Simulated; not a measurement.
Start of a relaxation of Na₂Te₂H:

```yaml
crystal:
  lattice:
    - [3.00884, -3.25198, 0.00000]
    - [3.00884, 3.25198, 0.00000]
    - [-1.29612, 0.00000, 6.91123]
  atoms:
    - { symbol: Na, position: [0.25557, 0.74443, 0.50000] }
    - { symbol: Na, position: [0.74443, 0.25557, 0.50000] }
    - { symbol: Te, position: [0.95755, 0.95755, 0.79217] }
    - { symbol: Te, position: [0.04245, 0.04245, 0.20783] }
    - { symbol: H, position: [0.50000, 0.50000, 0.50000] }
```

Theory: DFT PBE, scalar-relativistic, plane waves, PAW. Cutoff 420 eV, Gaussian smearing, Γ-centred meshes. Cell and atoms relax first on a coarse mesh, the cell is then made exact in the group found at 0.06 to 0.08 Å, and last on a converged mesh; the steps can't lower the symmetry of their start. No spin polarisation.

A guess keeps its type if space group and coordination stay and the shape of the cell changes little (axis ratios within about 15 %, angles within 6°); the volume may change.

Question: Does this structure survive the relaxation?

Answer: It doesn't keep its type. The symmetry goes from C2/m (No. 12) to Immm (No. 71). The volume per atom grows by 6.8 %, from 27.0 to 28.9 Å³. The shortest distance goes from 1.59 Å (Na–H) to 1.95 Å (Te–H). Counting neighbours within 15 % of an atom's shortest distance, the start has H 2, Na 1, Te 3 and the end H 2, Na 1, Te 1. In detail, at the end around Na lie 1 H at 2.67 Å and 6 Te at 3.31–3.32 Å; Te has 1 H at 1.95 Å, 1 Te at 3.16 Å and 6 Na at 3.31–3.32 Å; H is surrounded by 2 Te at 1.95 Å and 2 Na at 2.67 Å.

```xyz
5
Lattice="-2.2872 3.5241 4.4805 2.2872 -3.5241 4.4805 2.2872 3.5241 -4.4805" Properties=species:S:1:pos:R:3 pbc="T T T"
Na    0.0000    3.5241    2.6716
Na    2.2872    0.0000    1.8089
Te    0.0000    5.4698    0.0000
Te    0.0000    1.5784    0.0000
H     0.0000    3.5241    0.0000
```

Formation energies are uncorrected and refer to the elements' standard structures at the same level (H₂ as a molecule).

Question: At what energy does it end?

Answer: −0.42 eV/atom.

The last run used a 6×6×8 mesh (in the run's order of axes) for its 5-atom cell and Gaussian smearing of 0.10 eV. The end has C2/m (No. 12) at a tolerance of 0.01 Å; the cell shown is made exact in the group found at 0.05 Å. Spin–orbit coupling, which can matter for Te, is left out. An odd number of electrons in the primitive cell allows no gap without spin; a larger cell or a magnetic state could open one. The cell is a metal run without spin; a magnetic state may lie lower. The reference form of Te is held partly by dispersion forces, which this level lacks. With hydrogen, zero-point motion can shift formation energies by some tens of meV/atom. A structure relaxed within its symmetry needn't be a true minimum. Another cell of the same search, in P-1, lies 59 meV/atom lower, so this cell isn't the stable form at this level.

Run times: 4 of the runs behind this (PBE cell relaxation; inputs of 5 to 10 atoms) took 82 s to 7.2 min of wall time each, on one thread of Arm Neoverse V1. Launch command: `dft run input.yaml --threads 1 --pin off --max-ram 2560MiB --backend cpu --events-out ev --progress --plain --runs-dir out`. The hosts were shared, and the program was a development build.
